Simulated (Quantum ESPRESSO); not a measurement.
# PbS (Fm-3m): a volume series of phonon spectra, part 3 of 6

Aim: how the vibrations of PbS shift with volume, and the expansion that follows.

Quantum ESPRESSO 7.5; DFT LDA, scalar-relativistic, plane waves, GBRV ultrasoft pseudopotentials.

So far. Step 2 (Probe on a coarse mesh): The start is under -2.8 GPa at this level and looks like an insulator or semiconductor on this mesh. Step 3 (Relaxation): After the last step pw.x solved the final cell once more on a basis chosen for it, which moves the energy without moving the atoms.

The database entry behind the starting cell differs from later determinations by our own check (about 0.1 % short), so it need not match the best structure at ambient conditions.

## 4. Self-consistent run

A tight ground state at this cell gives the energy of this member; its pressure is the stress at this cutoff, which can carry an offset from the finite basis.

scf.in reads:

```
 &control
    calculation='scf',
    prefix='x',
    outdir='./tmp',
    pseudo_dir='./pseudo',
    tprnfor=.true.,
    tstress=.true.,
 /
 &system
    ibrav=0,
    nat=2,
    ntyp=2,
    ecutwfc=40.0,
    ecutrho=240.0,
    occupations='smearing',
    smearing='gaussian',
    degauss=0.002,
 /
 &electrons
    conv_thr=1.0d-12,
    mixing_beta=0.7,
    electron_maxstep=100,
 /
ATOMIC_SPECIES
 Pb    207.2000  Pb.upf
 S      32.0600  S.upf
CELL_PARAMETERS angstrom
     0.000000000    2.920312354    2.920312354
     2.920312354    0.000000000    2.920312354
     2.920312354    2.920312354    0.000000000
ATOMIC_POSITIONS crystal
 Pb     0.000000000   0.000000000   0.000000000
 S      0.500000000   0.500000000   0.500000000
K_POINTS automatic
 10 10 10 0 0 0
```

Run with:

```
$ OMP_NUM_THREADS=1 mpirun -n 8 pw.x -nk 8 -in scf.in > scf.out
```

What it wrote:

```text
[banner, memory and clock lines left out]
Program PWSCF v.7.5

     Message from routine setup:
     using ibrav=0 with symmetry is DISCOURAGED, use correct ibrav instead

     G-vector sticks info

     bravais-lattice index     =            0
     lattice parameter (alat)  =       7.8045  a.u.
     unit-cell volume          =     336.1356 (a.u.)^3
     number of atoms/cell      =            2
     number of atomic types    =            2
     number of electrons       =        20.00
     number of Kohn-Sham states=           14
     kinetic-energy cutoff     =      40.0000  Ry
     charge density cutoff     =     240.0000  Ry
     scf convergence threshold =      1.0E-12
     mixing beta               =       0.7000
     number of iterations used =            8  plain     mixing
     Exchange-correlation=  SLA  PZ   NOGX NOGC
                           (   1   1   0   0   0   0   0)

     celldm(1)=   7.804466  celldm(2)=   0.000000  celldm(3)=   0.000000
     celldm(4)=   0.000000  celldm(5)=   0.000000  celldm(6)=   0.000000

     crystal axes: (cart. coord. in units of alat)
               a(1) = (   0.000000   0.707107   0.707107 )
               a(2) = (   0.707107   0.000000   0.707107 )
               a(3) = (   0.707107   0.707107   0.000000 )

     reciprocal axes: (cart. coord. in units 2 pi/alat)
               b(1) = ( -0.707107  0.707107  0.707107 )
               b(2) = (  0.707107 -0.707107  0.707107 )
               b(3) = (  0.707107  0.707107 -0.707107 )

     PseudoPot. # 1 for Pb read from file:
     ./pseudo/Pb.upf
     Pseudo is Ultrasoft + core correction, Zval = 14.0
     Using radial grid of  899 points,  6 beta functions with:
                l(1) =   0
                l(2) =   0
                l(3) =   1
                l(4) =   1
                l(5) =   2
                l(6) =   2
     Q(r) pseudized with  6 coefficients,  rinner =    1.000   1.000   1.000
                                                       1.000   1.000

     PseudoPot. # 2 for S  read from file:
     ./pseudo/S.upf
     Pseudo is Ultrasoft + core correction, Zval =  6.0
     Using radial grid of  907 points,  6 beta functions with:
                l(1) =   0
                l(2) =   0
                l(3) =   1
                l(4) =   1
                l(5) =   2
                l(6) =   2
     Q(r) pseudized with  8 coefficients,  rinner =    1.300   1.300   1.300
                                                       1.300   1.300

     atomic species   valence    mass     pseudopotential
     Pb               14.00   207.20000     Pb( 1.00)
     S                 6.00    32.06000     S ( 1.00)

     48 Sym. Ops., with inversion, found

   Cartesian axes

     site n.     atom                  positions (alat units)
         1        Pb     tau(   1) = (   0.0000000   0.0000000   0.0000000  )
         2        S      tau(   2) = (   0.7071068   0.7071068   0.7071068  )

     number of k points=    47  Gaussian smearing, width (Ry)=  0.0020
                       cart. coord. in units 2pi/alat
        k(    1) = (   0.0000000   0.0000000   0.0000000), wk =   0.0020000
        k(    2) = (   0.0707107   0.0707107  -0.0707107), wk =   0.0160000
        k(    3) = (   0.1414214   0.1414214  -0.1414214), wk =   0.0160000
        k(    4) = (   0.2121320   0.2121320  -0.2121320), wk =   0.0160000
        k(    5) = (   0.2828427   0.2828427  -0.2828427), wk =   0.0160000
        k(    6) = (  -0.3535534  -0.3535534   0.3535534), wk =   0.0080000
        k(    7) = (   0.1414214  -0.0000000   0.0000000), wk =   0.0120000
        k(    8) = (   0.2121320   0.0707107  -0.0707107), wk =   0.0480000
        k(    9) = (   0.2828427   0.1414214  -0.1414214), wk =   0.0480000
        k(   10) = (   0.3535534   0.2121320  -0.2121320), wk =   0.0480000
        k(   11) = (  -0.2828427  -0.4242641   0.4242641), wk =   0.0480000
        k(   12) = (  -0.2121320  -0.3535534   0.3535534), wk =   0.0480000
        k(   13) = (  -0.1414214  -0.2828427   0.2828427), wk =   0.0480000
        k(   14) = (  -0.0707107  -0.2121320   0.2121320), wk =   0.0480000
        k(   15) = (   0.0000000  -0.1414214   0.1414214), wk =   0.0240000
        k(   16) = (   0.2828427  -0.0000000   0.0000000), wk =   0.0120000
[...]
k(   40) = (   0.0000000  -0.2828427   0.4242641), wk =   0.0480000
        k(   41) = (  -0.1414214  -0.5656854   0.7071068), wk =   0.0480000
        k(   42) = (  -0.0707107  -0.4949747   0.6363961), wk =   0.0960000
        k(   43) = (  -0.0000000  -0.4242641   0.5656854), wk =   0.0480000
        k(   44) = (  -0.7071068   0.1414214   0.0000000), wk =   0.0240000
        k(   45) = (  -0.1414214  -0.4242641   0.7071068), wk =   0.0480000
        k(   46) = (  -0.0707107  -0.3535534   0.6363961), wk =   0.0480000
        k(   47) = (  -0.7071068   0.2828427   0.0000000), wk =   0.0240000

     Dense  grid:    21187 G-vectors     FFT dimensions: (  40,  40,  40)

     Smooth grid:    11575 G-vectors     FFT dimensions: (  32,  32,  32)

     Check: negative core charge=   -0.000005

     Initial potential from superposition of free atoms

     starting charge      19.9982, renormalised to      20.0000

     negative rho (up, down):  1.655E-02 0.000E+00
     Starting wfcs are   13 randomized atomic wfcs +    1 random wfcs

     per-process dynamical memory:    27.4 Mb

     Self-consistent Calculation

     iteration #  1     ecut=    40.00 Ry     beta= 0.70
     Davidson diagonalization with overlap
     ethr =  1.00E-02,  avg # of iterations =  4.2

     Threshold (ethr) on eigenvalues was too large:
     Diagonalizing with lowered threshold

     Davidson diagonalization with overlap
     ethr =  5.23E-04,  avg # of iterations =  1.3

     negative rho (up, down):  1.551E-02 0.000E+00

     total energy              =    -188.15452723 Ry
     estimated scf accuracy    <       0.10231236 Ry

     iteration #  2     ecut=    40.00 Ry     beta= 0.70
     Davidson diagonalization with overlap
     ethr =  5.12E-04,  avg # of iterations =  2.0

     negative rho (up, down):  1.601E-02 0.000E+00

     total energy              =    -188.18006091 Ry
     estimated scf accuracy    <       0.08748782 Ry

     iteration #  3     ecut=    40.00 Ry     beta= 0.70
     Davidson diagonalization with overlap
     ethr =  4.37E-04,  avg # of iterations =  2.0

     negative rho (up, down):  1.593E-02 0.000E+00

     total energy              =    -188.19836694 Ry
     estimated scf accuracy    <       0.00044185 Ry

     iteration #  4     ecut=    40.00 Ry     beta= 0.70
[...]
-7.7421  -7.7421  -7.7421  -7.7331  -7.7331  -4.9400   3.0193   6.6859
     6.6859   6.6859  14.2682  14.2682  14.2682  15.5830

          k = 0.0707 0.0707-0.0707 (  1435 PWs)   bands (ev):

    -7.7416  -7.7406  -7.7406  -7.7329  -7.7329  -4.8458   2.6677   6.7163
     6.7163   6.9531  13.3088  13.6666  13.6666  15.5669

          k = 0.1414 0.1414-0.1414 (  1426 PWs)   bands (ev):

    -7.7485  -7.7485  -7.7408  -7.7207  -7.7207  -4.5738   1.8597   6.8053
     6.8053   7.5141  11.9029  12.6262  12.6262  15.5736

          k = 0.2121 0.2121-0.2121 (  1429 PWs)   bands (ev):

    -7.7601  -7.7601  -7.7403  -7.7036  -7.7036  -4.1659   0.9350   6.9390
     6.9390   8.0841  10.7115  11.6854  11.6854  16.0049

          k = 0.2828 0.2828-0.2828 (  1423 PWs)   bands (ev):

    -7.7697  -7.7697  -7.7403  -7.6895  -7.6895  -3.7343   0.1512   7.0746
     7.0746   8.5972   9.8032  11.0316  11.0316  16.4213

          k =-0.3536-0.3536 0.3536 (  1458 PWs)   bands (ev):

    -7.7733  -7.7733  -7.7404  -7.6842  -7.6842  -3.5252  -0.1816   7.1355
     7.1355   9.1018   9.1602  10.7931  10.7931  16.4220

          k = 0.1414-0.0000 0.0000 (  1427 PWs)   bands (ev):

    -7.7452  -7.7429  -7.7353  -7.7353  -7.7301  -4.8130   2.6065   6.5448
     6.5448   7.3242  12.5489  13.9497  13.9497  14.8516

          k = 0.2121 0.0707-0.0707 (  1424 PWs)   bands (ev):

    -7.7564  -7.7457  -7.7372  -7.7263  -7.7185  -4.5964   2.0504   6.4578
     6.5306   7.8114  11.4120  13.1983  13.4420  14.8771

          k = 0.2828 0.1414-0.1414 (  1424 PWs)   bands (ev):

    -7.7714  -7.7468  -7.7426  -7.7146  -7.7013  -4.2277   1.2395   6.4844
     6.6370   8.0895  10.5885  12.3196  12.6085  15.2684

          k = 0.3536 0.2121-0.2121 (  1436 PWs)   bands (ev):

    -7.7826  -7.7579  -7.7391  -7.7021  -7.6877  -3.7911   0.4401   6.6292
     6.6734   8.1342  10.1641  11.7678  11.8112  16.0034

          k =-0.2828-0.4243 0.4243 (  1446 PWs)   bands (ev):

    -7.7860  -7.7659  -7.7370  -7.6929  -7.6832  -3.4828  -0.0539   6.5206
     6.8587   8.2693   9.8701  11.2224  11.6775  16.4211

          k =-0.2121-0.3536 0.3536 (  1442 PWs)   bands (ev):

    -7.7805  -7.7678  -7.7366  -7.6907  -7.6895  -3.5550   0.0472   6.2935
     7.0836   8.5537   9.6720  10.9680  11.9613  16.4208

          k =-0.1414-0.2828 0.2828 (  1432 PWs)   bands (ev):

    -7.7682  -7.7630  -7.7378  -7.7041  -7.6966  -3.9387   0.6650   6.1557
     7.1820   8.5188  10.0213  11.1597  12.4418  16.3148

          k =-0.0707-0.2121 0.2121 (  1429 PWs)   bands (ev):

    -7.7538  -7.7533  -7.7400  -7.7214  -7.7085  -4.3679   1.4776   6.1805
     7.1085   8.0636  10.9739  11.8024  12.9844  15.9887

          k = 0.0000-0.1414 0.1414 (  1432 PWs)   bands (ev):

    -7.7430  -7.7429  -7.7419  -7.7342  -7.7222  -4.6907   2.2233   6.3892
     6.9256   7.4551  12.2171  12.7471  13.5022  15.8291

          k = 0.2828-0.0000 0.0000 (  1435 PWs)   bands (ev):

    -7.7799  -7.7533  -7.7222  -7.7171  -7.7171  -4.4343   1.9326   6.1837
     6.1837   7.8432  11.0179  13.8316  13.8316  13.8957

          k = 0.3536 0.0707-0.0707 (  1431 PWs)   bands (ev):

[...]
k = 0.4243 0.1414-0.1414 (  1429 PWs)   bands (ev):

[...]
k =-0.2121-0.4950 0.4950 (  1437 PWs)   bands (ev):

[...]
k =-0.1414-0.4243 0.4243 (  1444 PWs)   bands (ev):

[...]
k =-0.0707-0.3536 0.3536 (  1438 PWs)   bands (ev):

[...]
k = 0.0000-0.2828 0.2828 (  1430 PWs)   bands (ev):

[...]
k = 0.4243 0.0000-0.0000 (  1435 PWs)   bands (ev):

[...]
k = 0.4950 0.0707-0.0707 (  1429 PWs)   bands (ev):

[...]
k =-0.1414-0.5657 0.5657 (  1440 PWs)   bands (ev):

[...]
k =-0.0707-0.4950 0.4950 (  1445 PWs)   bands (ev):

[...]
k =-0.0000-0.4243 0.4243 (  1448 PWs)   bands (ev):

[...]
k = 0.5657-0.0000 0.0000 (  1423 PWs)   bands (ev):

[...]
k =-0.0707-0.6364 0.6364 (  1433 PWs)   bands (ev):

[...]
k = 0.0000-0.5657 0.5657 (  1432 PWs)   bands (ev):

[...]
k =-0.7071 0.0000 0.0000 (  1428 PWs)   bands (ev):

[...]
k = 0.2828 0.1414 0.0000 (  1427 PWs)   bands (ev):

[...]
k = 0.3536 0.2121-0.0707 (  1430 PWs)   bands (ev):

[...]
k =-0.2828-0.4243 0.5657 (  1439 PWs)   bands (ev):

[...]
k =-0.2121-0.3536 0.4950 (  1442 PWs)   bands (ev):

[...]
k = 0.4243 0.1414-0.0000 (  1431 PWs)   bands (ev):

[...]
k =-0.2121-0.4950 0.6364 (  1444 PWs)   bands (ev):

[...]
k =-0.1414-0.4243 0.5657 (  1435 PWs)   bands (ev):

[...]
k =-0.0707-0.3536 0.4950 (  1440 PWs)   bands (ev):

[...]
k = 0.0000-0.2828 0.4243 (  1433 PWs)   bands (ev):

    -7.8120  -7.7480  -7.7343  -7.7009  -7.6949  -3.5536   0.6323   5.0438
[...]
k =-0.1414-0.5657 0.7071 (  1439 PWs)   bands (ev):

    -7.8915  -7.7622  -7.7153  -7.6812  -7.6745  -3.2255   1.1356   4.4087
[...]
k =-0.0707-0.4950 0.6364 (  1438 PWs)   bands (ev):

    -7.8886  -7.7512  -7.7228  -7.6905  -7.6707  -3.0319   0.9030   3.9941
[...]
k =-0.0000-0.4243 0.5657 (  1441 PWs)   bands (ev):

    -7.8655  -7.7380  -7.7292  -7.7060  -7.6751  -3.0348   0.6180   4.1120
     5.2892   7.4578  11.3676  13.0971  13.8215  16.1214

          k =-0.7071 0.1414 0.0000 (  1428 PWs)   bands (ev):

    -7.9166  -7.7649  -7.7101  -7.6778  -7.6668  -2.9850   1.3058   3.5636
     5.0781   6.0867  12.8142  13.5479  14.4787  15.2228

          k =-0.1414-0.4243 0.7071 (  1452 PWs)   bands (ev):

    -7.8619  -7.7375  -7.7359  -7.7024  -7.6749  -3.1283   0.6830   4.6744
     4.7571   7.6879  11.1963  13.2904  13.4714  16.3130

          k =-0.0707-0.3536 0.6364 (  1434 PWs)   bands (ev):

    -7.8669  -7.7375  -7.7206  -7.7200  -7.6707  -3.0131   0.6633   4.4300
     4.5472   7.9620  10.9457  13.4857  13.5928  16.4194

          k =-0.7071 0.2828 0.0000 (  1436 PWs)   bands (ev):

    -7.8838  -7.7390  -7.7283  -7.7057  -7.6668  -2.9584   0.8686   3.9712
     4.5405   7.5934  11.5306  13.3247  13.9469  16.3943

     the Fermi energy is     9.1310 ev

!    total energy              =    -188.19857941 Ry
     estimated scf accuracy    <          2.7E-13 Ry
     smearing contrib. (-TS)   =      -0.00000284 Ry
     internal energy E=F+TS    =    -188.19857657 Ry

     The total energy is F=E-TS. E is the sum of the following terms:
     one-electron contribution =     -34.28974183 Ry
     hartree contribution      =      30.59844528 Ry
     xc contribution           =     -71.54699466 Ry
     ewald contribution        =    -112.96028537 Ry

     convergence has been achieved in  17 iterations

     negative rho (up, down):  1.615E-02 0.000E+00

     Forces acting on atoms (cartesian axes, Ry/au):

     atom    1 type  1   force =     0.00000000   -0.00000000    0.00000000
     atom    2 type  2   force =    -0.00000000   -0.00000000    0.00000000

     Total force =     0.000000     Total SCF correction =     0.000000

     Computing stress (Cartesian axis) and pressure

     negative rho (up, down):  1.615E-02 0.000E+00
          total   stress  (Ry/bohr**3)                   (kbar)     P=        0.17
   0.00000115  -0.00000000  -0.00000000            0.17       -0.00       -0.00
  -0.00000000   0.00000115  -0.00000000           -0.00        0.17       -0.00
  -0.00000000  -0.00000000   0.00000115           -0.00       -0.00        0.17

     XML data file, charge density, pseudopotentials, collected wavefunctions
```

Run time: 10 s. Hardware: 8 MPI ranks of Intel Xeon at 2.70GHz, shared host.

On a basis chosen for the relaxed cell the pressure is 0.017 GPa, small enough for phonons.

[end of part 3 of 6]

[Logs are printed without paths, hosts, clocks, repeated set-up lines and the standing remarks that a program may print on its own settings, such as how far it seeks lower states.]

[Hosts, paths, dates, database ids (printed as entryN), source tags and the programs' standing remarks are cut or masked in the printed files.]

[A step with changed settings may run another functional than the one named; its input shows which.]

[Of the runs on displaced cells, only some may be shown.]
